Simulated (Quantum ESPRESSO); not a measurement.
# CaO, rock salt type, strained in the (001) plane, stepped through biaxial strain in the plane, part 4 of 6

What law, if any, do the results for CaO, rock salt type, strained in the (001) plane follow against biaxial strain in the plane?

Quantum ESPRESSO 7.5; plane-wave DFT, PBE, GBRV ultrasoft pseudopotentials.

So far. Step 2 (Variable-cell relaxation of the reference):  The last row is no step: it is a fresh SCF in the final cell with a new plane-wave basis, +0 meV from the row before. Step 3 (Variable-cell relaxation, -4 %):  The last row is no step: it is a fresh SCF in the final cell with a new plane-wave basis, -1 meV from the row before.

**6. Variable-cell relaxation, -3 %**

The input, m1.relax.in:

```
&control
  prefix = 'm1.relax'
  outdir = './out'
  pseudo_dir = './pseudo'
  nstep = 40
  forc_conv_thr = 0.001
  calculation = 'vc-relax'
/
&system
  ibrav = 0
  nat = 4
  ntyp = 2
  ecutwfc = 50
  ecutrho = 250
  occupations = 'fixed'
/
&electrons
  conv_thr = 1e-10
  mixing_beta = 0.6
  electron_maxstep = 120
/
&ions
/
&cell
  cell_dofree = 'z'
  press_conv_thr = 0.3
/
ATOMIC_SPECIES
  Ca  40.0780  ca_pbe_v1.uspp.F.UPF
  O   15.9990  o_pbe_v1.2.uspp.F.UPF
CELL_PARAMETERS angstrom
  3.31263280405000 0.00000000000000 0.00000000000000
  0.00000000000000 3.31263280405000 0.00000000000000
  0.00000000000000 0.00000000000000 4.82964651000000
ATOMIC_POSITIONS crystal
  Ca  0.000000000000 0.000000000000 0.000000000000
  O   0.500000000000 0.500000000000 0.000000000000
  Ca  0.500000000000 0.500000000000 0.500000000000
  O   0.000000000000 0.000000000000 0.500000000000
K_POINTS automatic
  8 8 6 0 0 0
```

Run with:

```sh
$ OMP_NUM_THREADS=1 mpirun -n 4 pw.x -nk 4 -in m1.relax.in > m1.relax.out
```

Log:

```text
[banner, memory and clock lines left out]
Program PWSCF v.7.5 starts
[...]
Message from routine setup:
[...]
number of electrons       =        32.00
     number of Kohn-Sham states=           16
     kinetic-energy cutoff     =      50.0000  Ry
     charge density cutoff     =     250.0000  Ry
[...]
number of k points=    60
[...]
Dense  grid:    23773 G-vectors     FFT dimensions: (  32,  32,  45)
[...]
Starting wfcs are   28 randomized atomic wfcs
[...]
estimated scf accuracy    <       0.99055020 Ry
[...]
estimated scf accuracy    <       1.40682234 Ry
[...]
estimated scf accuracy    <       0.00856451 Ry
[...]
estimated scf accuracy    <       0.02533459 Ry
[...]
estimated scf accuracy    <       0.00012694 Ry
[...]
estimated scf accuracy    <       0.00078959 Ry
[...]
estimated scf accuracy    <       0.00000294 Ry
[...]
estimated scf accuracy    <       0.00000188 Ry
[...]
estimated scf accuracy    <       0.00000493 Ry
[...]
estimated scf accuracy    <          9.1E-09 Ry
[...]
estimated scf accuracy    <          6.5E-10 Ry
[...]
highest occupied level (ev):     8.3396
!    total energy              =    -215.02109599 Ry
     estimated scf accuracy    <          9.4E-11 Ry
[...]
one-electron contribution =     -48.21360556 Ry
     hartree contribution      =      40.74103003 Ry
     xc contribution           =     -38.90909534 Ry
     ewald contribution        =    -168.63942511 Ry
     convergence has been achieved in  12 iterations
[...]
Total force =     0.000000     Total SCF correction =     0.000000
[...]
estimated scf accuracy    <       0.00001739 Ry
[...]
estimated scf accuracy    <       0.00000290 Ry
[...]
estimated scf accuracy    <       0.00000106 Ry
[...]
estimated scf accuracy    <       0.00000002 Ry
[...]
estimated scf accuracy    <       0.00000006 Ry
[...]
estimated scf accuracy    <          8.6E-09 Ry
[...]
estimated scf accuracy    <          1.1E-10 Ry
[...]
estimated scf accuracy    <          4.6E-10 Ry
[...]
estimated scf accuracy    <          1.1E-10 Ry
[...]
highest occupied level (ev):     8.2715
!    total energy              =    -215.02155452 Ry
     estimated scf accuracy    <          2.4E-11 Ry
[...]
one-electron contribution =     -48.77736938 Ry
     hartree contribution      =      40.91874672 Ry
     xc contribution           =     -38.89674365 Ry
     ewald contribution        =    -168.26618821 Ry
     convergence has been achieved in  10 iterations
[...]
Total force =     0.000000     Total SCF correction =     0.000000
[...]
estimated scf accuracy    <       0.00003455 Ry
[...]
estimated scf accuracy    <       0.00000504 Ry
[...]
estimated scf accuracy    <       0.00000165 Ry
[...]
estimated scf accuracy    <          9.7E-09 Ry
[...]
estimated scf accuracy    <       0.00000003 Ry
[...]
estimated scf accuracy    <          8.0E-10 Ry
[...]
estimated scf accuracy    <          2.0E-11 Ry
[...]
estimated scf accuracy    <          1.0E-10 Ry
[...]
estimated scf accuracy    <          3.8E-11 Ry
[...]
highest occupied level (ev):     8.1704
!    total energy              =    -215.02187419 Ry
     estimated scf accuracy    <          5.3E-14 Ry
[...]
one-electron contribution =     -49.62992793 Ry
     hartree contribution      =      41.19166433 Ry
     xc contribution           =     -38.87898881 Ry
     ewald contribution        =    -167.70462178 Ry
     convergence has been achieved in  10 iterations
[...]
Total force =     0.000000     Total SCF correction =     0.000000
[...]
estimated scf accuracy    <       0.00000279 Ry
[...]
estimated scf accuracy    <       0.00000055 Ry
[...]
estimated scf accuracy    <       0.00000016 Ry
[...]
estimated scf accuracy    <          4.1E-09 Ry
[...]
estimated scf accuracy    <       0.00000001 Ry
[...]
estimated scf accuracy    <          1.7E-09 Ry
[...]
estimated scf accuracy    <          5.0E-11 Ry
[...]
estimated scf accuracy    <          5.4E-11 Ry
[...]
estimated scf accuracy    <          1.6E-11 Ry
[...]
highest occupied level (ev):     8.1436
!    total energy              =    -215.02189043 Ry
     estimated scf accuracy    <          1.1E-13 Ry
[...]
one-electron contribution =     -49.86005715 Ry
     hartree contribution      =      41.26615739 Ry
     xc contribution           =     -38.87437807 Ry
     ewald contribution        =    -167.55361259 Ry
     convergence has been achieved in  10 iterations
[...]
Total force =     0.000000     Total SCF correction =     0.000000
[...]
estimated scf accuracy    <       0.00000002 Ry
[...]
estimated scf accuracy    <          3.6E-09 Ry
[...]
estimated scf accuracy    <          1.1E-09 Ry
[...]
estimated scf accuracy    <          3.0E-11 Ry
[...]
estimated scf accuracy    <          7.2E-11 Ry
[...]
estimated scf accuracy    <          1.0E-11 Ry
[...]
estimated scf accuracy    <          1.1E-12 Ry
[...]
highest occupied level (ev):     8.1414
!    total energy              =    -215.02189052 Ry
     estimated scf accuracy    <          2.5E-13 Ry
[...]
one-electron contribution =     -49.87876465 Ry
     hartree contribution      =      41.27222483 Ry
     xc contribution           =     -38.87400530 Ry
     ewald contribution        =    -167.54134540 Ry
     convergence has been achieved in   8 iterations
[...]
Total force =     0.000000     Total SCF correction =     0.000000
[...]
number of electrons       =        32.00
     number of Kohn-Sham states=           16
     kinetic-energy cutoff     =      50.0000  Ry
     charge density cutoff     =     250.0000  Ry
[...]
number of k points=    60
[...]
Dense  grid:    24335 G-vectors     FFT dimensions: (  32,  32,  48)
[...]
Starting wfcs are   28 randomized atomic wfcs
[...]
estimated scf accuracy    <       0.97282460 Ry
[...]
estimated scf accuracy    <       1.39695037 Ry
[...]
estimated scf accuracy    <       0.00797383 Ry
[...]
estimated scf accuracy    <       0.02110208 Ry
[...]
estimated scf accuracy    <       0.00019587 Ry
[...]
estimated scf accuracy    <       0.00096307 Ry
[...]
estimated scf accuracy    <       0.00002012 Ry
[...]
estimated scf accuracy    <       0.00000115 Ry
[...]
estimated scf accuracy    <       0.00000171 Ry
[...]
estimated scf accuracy    <       0.00000004 Ry
[...]
estimated scf accuracy    <       0.00000002 Ry
[...]
estimated scf accuracy    <          1.7E-10 Ry
[...]
estimated scf accuracy    <          3.2E-10 Ry
[...]
estimated scf accuracy    <          2.1E-10 Ry
[...]
estimated scf accuracy    <          2.5E-11 Ry
[...]
estimated scf accuracy    <          1.6E-11 Ry
[...]
estimated scf accuracy    <          5.3E-12 Ry
[...]
```

Wall time 50 s (4 MPI ranks of Intel Xeon Platinum 8375C at 2.90GHz (Ice Lake), shared host); peak memory 0.38 GiB.

Step by step:

| step | energy less that of the first step (eV) | largest force (eV/Å) | volume (Å³) |
| --- | --- | --- | --- |
| 1 | 0.0000 | 0.0000 | 53.00 |
| 2 | -0.0062 | 0.0000 | 53.33 |
| 3 | -0.0106 | 0.0000 | 53.83 |
| 4 | -0.0108 | 0.0000 | 53.96 |
| 5 | -0.0108 | 0.0000 | 53.97 |
| 6 | -0.0119 | 0.0000 | 53.97 |

```csv
"conventional cell, symmetrised",before,after,change
a (Å),3.313,3.313,-0.0 %
b (Å),3.313,3.313,-0.0 %
c (Å),4.830,4.919,+1.8 %
volume (Å³/atom),13.25,13.49,+1.8 %
```

Final coordinates:

```xyz
4
Lattice="3.3126 0.0000 0.0000 0.0000 3.3126 0.0000 0.0000 0.0000 4.9186" Properties=species:S:1:pos:R:3 pbc="T T T"
Ca    0.0000    0.0000    0.0000
O     1.6563    1.6563    0.0000
Ca    1.6563    1.6563    2.4593
O     0.0000    0.0000    2.4593
```

 The last row is no step: it is a fresh SCF in the final cell with a new plane-wave basis, -1 meV from the row before.

This step gave:

| Item | Value |
| --- | --- |
| free energy | -2925.5229 eV |
| valence top, on the run's zero | 8.141 eV |

**7. SCF with pw.x, -3 %**

The input, m1.scf.in:

```
&control
  prefix = 'm1.scf'
  outdir = './out'
  pseudo_dir = './pseudo'
  calculation = 'scf'
  tprnfor = .true.
/
&system
  ibrav = 0
  nat = 4
  ntyp = 2
  ecutwfc = 40
  ecutrho = 200
  occupations = 'fixed'
  nbnd = 20
/
&electrons
  conv_thr = 1e-09
  mixing_beta = 0.6
  electron_maxstep = 120
/
ATOMIC_SPECIES
  Ca  40.0780  ca_pbe_v1.uspp.F.UPF
  O   15.9990  o_pbe_v1.2.uspp.F.UPF
CELL_PARAMETERS angstrom
  3.31263280400000 0.00000000000000 0.00000000000000
  0.00000000000000 3.31263280400000 0.00000000000000
  0.00000000000000 0.00000000000000 4.91862993400000
ATOMIC_POSITIONS crystal
  Ca  0.000000000000 0.000000000000 0.000000000000
  O   0.500000000000 0.500000000000 0.000000000000
  Ca  0.500000000000 0.500000000000 0.500000000000
  O   0.000000000000 0.000000000000 0.500000000000
K_POINTS automatic
  8 8 6 0 0 0
```

Run with:

```sh
$ OMP_NUM_THREADS=1 mpirun -n 4 pw.x -nk 4 -in m1.scf.in > m1.scf.out
```

Log:

```text
[banner, memory and clock lines left out]
Program PWSCF v.7.5 starts
[...]
Message from routine setup:
[...]
number of electrons       =        32.00
     number of Kohn-Sham states=           20
     kinetic-energy cutoff     =      40.0000  Ry
     charge density cutoff     =     200.0000  Ry
[...]
number of k points=    60
[...]
Dense  grid:    17341 G-vectors     FFT dimensions: (  30,  30,  45)
[...]
Starting wfcs are   28 randomized atomic wfcs
[...]
estimated scf accuracy    <       0.99278972 Ry
[...]
estimated scf accuracy    <       1.48020054 Ry
[...]
estimated scf accuracy    <       0.00912597 Ry
[...]
estimated scf accuracy    <       0.00866729 Ry
[...]
estimated scf accuracy    <       0.00010107 Ry
[...]
estimated scf accuracy    <       0.00033774 Ry
[...]
estimated scf accuracy    <       0.00010998 Ry
[...]
estimated scf accuracy    <       0.00000615 Ry
[...]
estimated scf accuracy    <       0.00000151 Ry
[...]
estimated scf accuracy    <       0.00000019 Ry
[...]
estimated scf accuracy    <          3.1E-09 Ry
[...]
estimated scf accuracy    <          1.5E-09 Ry
[...]
highest occupied, lowest unoccupied level (ev):     8.1416   11.7167
!    total energy              =    -215.02122150 Ry
     estimated scf accuracy    <          1.2E-10 Ry
[...]
one-electron contribution =     -49.87813204 Ry
     hartree contribution      =      41.27212092 Ry
     xc contribution           =     -38.87386497 Ry
     ewald contribution        =    -167.54134541 Ry
     convergence has been achieved in  13 iterations
[...]
Total force =     0.000000     Total SCF correction =     0.000000
[...]
```

Elapsed: 7.4 s, on 4 MPI ranks; peak memory 0.32 GiB.

This step gave:

| Property | Result |
| --- | --- |
| free energy | -2925.5128 eV |
| valence top, on the run's zero | 8.142 eV |
| conduction bottom, on the run's zero | 11.72 eV |
| gap by band count | 3.575 eV |

**8. Complex bands with pwcond.x, -3 %**

The input, m1.cbs.in:

```
&inputcond
  outdir = './out'
  prefixl = 'm1.scf'
  band_file = 'm1.cbs'
  ikind = 0
  ewind = 4.0
  epsproj = 1e-05
  nz1 = 7
  energy0 = 6.0
  denergy = -0.15
/
3
  0.00000000 0.00000000 1.00000000
  0.50000000 0.00000000 1.00000000
  0.50000000 0.50000000 1.00000000
48
```

Run with:

```sh
$ OMP_NUM_THREADS=1 mpirun -n 4 pwcond.x -in m1.cbs.in > m1.cbs.out
```

Log:

```text
[banner, memory and clock lines left out]
Program PWCOND v.7.5 starts
[citation notice left out]

[...]
./out/m1.scf.save/

     IMPORTANT: XC functional enforced from input :
     Exchange-correlation= PBE
                           (   1   4   3   4   0   0   0)
     Any further DFT definition will be discarded
     Please, verify this is what you really want

     Check: negative core charge=   -0.000003
     Reading collected, re-writing distributed wavefunctions

===== INPUT FILE containing the left lead =====

     GEOMETRY:

[...]
0.2479731  -0.0000000  -0.9000000
   0.4242215   0.0000000  -0.9000000
   0.4242215   0.0000000  -0.9000000

---  E-Ef =   -1.0500000  k =    0.5000000   0.5000000
---  ie =         48  ik =          3
 Nchannels of the left tip =            4
 Right moving states:
   k1(2pi/a)   k2(2pi/a)   E-Ef (eV)
  -0.3126296  -0.0000000  -1.0500000
  -0.3127106  -0.0000000  -1.0500000
   0.4445186  -0.0000000  -1.0500000
   0.4445186  -0.0000000  -1.0500000
 Left moving states:
   k1(2pi/a)   k2(2pi/a)   E-Ef (eV)
   0.3126296   0.0000000  -1.0500000
   0.3127107  -0.0000000  -1.0500000
  -0.4445185  -0.0000000  -1.0500000
  -0.4445185  -0.0000000  -1.0500000

[...]
```

The job ended after 44 s (4 MPI ranks; peak memory 0.25 GiB; 2.9 min of CPU time).

K across = (0, 0) in the cell's reciprocal vectors; values within 0.0025 1/Å of each other count once, columns are sorted by size at each energy, a dash where no further value was kept. Im kz of the slowest decaying states against energy, zero at the highest filled level of the SCF mesh:

| energy (eV) | decay 1 (Å⁻¹) | decay 2 (Å⁻¹) | decay 3 (Å⁻¹) |
| --- | --- | --- | --- |
| -1.05 | 0.346 | 0.853 | 1.25 |
| -0.75 | 0.413 | 0.746 | 1.21 |
| -0.45 | 0.46 | 0.55 | 1.18 |
| 0.00 | 0.012 | 0.105 | 0.509 |
| 0.30 | 0.183 | 0.434 | 0.533 |
| 0.60 | 0.227 | 0.538 | 0.552 |
| 0.90 | 0.256 | 0.568 | 0.593 |
| 1.35 | 0.284 | 0.587 | 0.636 |
| 1.65 | 0.295 | 0.597 | 0.649 |
| 1.95 | 0.301 | 0.605 | 0.655 |
| 2.25 | 0.303 | 0.611 | 0.655 |
| 2.70 | 0.298 | 0.609 | 0.617 |
| 3.00 | 0.29 | 0.515 | 0.619 |
| 3.30 | 0.278 | 0.396 | 0.621 |
| 3.60 | 0.212 | 0.261 | 0.604 |
| 4.05 | 0.223 | 0.57 | 0.618 |
| 4.35 | 0.183 | 0.543 | 0.615 |
| 4.65 | 0.12 | 0.511 | 0.611 |
| 4.95 | 0.473 | 0.605 | 0.839 |
| 5.40 | 0.404 | 0.594 | 0.751 |
| 5.70 | 0.344 | 0.585 | 0.689 |
| 6.00 | 0.265 | 0.574 | 0.623 |

(Continued in part 5 of 6.)

[Logs are printed without paths, hosts, clocks, repeated set-up lines and the standing remarks that a program may print on its own settings, such as how far it seeks lower states.]

[Hosts, paths, dates, database ids (printed as entryN), source tags and the programs' standing remarks are cut or masked in the printed files.]

[Maps of the electrostatic potential energy from the unnamed code leave out the sawtooth potential of an applied field or a dipole correction, so their vacuum need not be flat; planar profiles and work functions include it.]
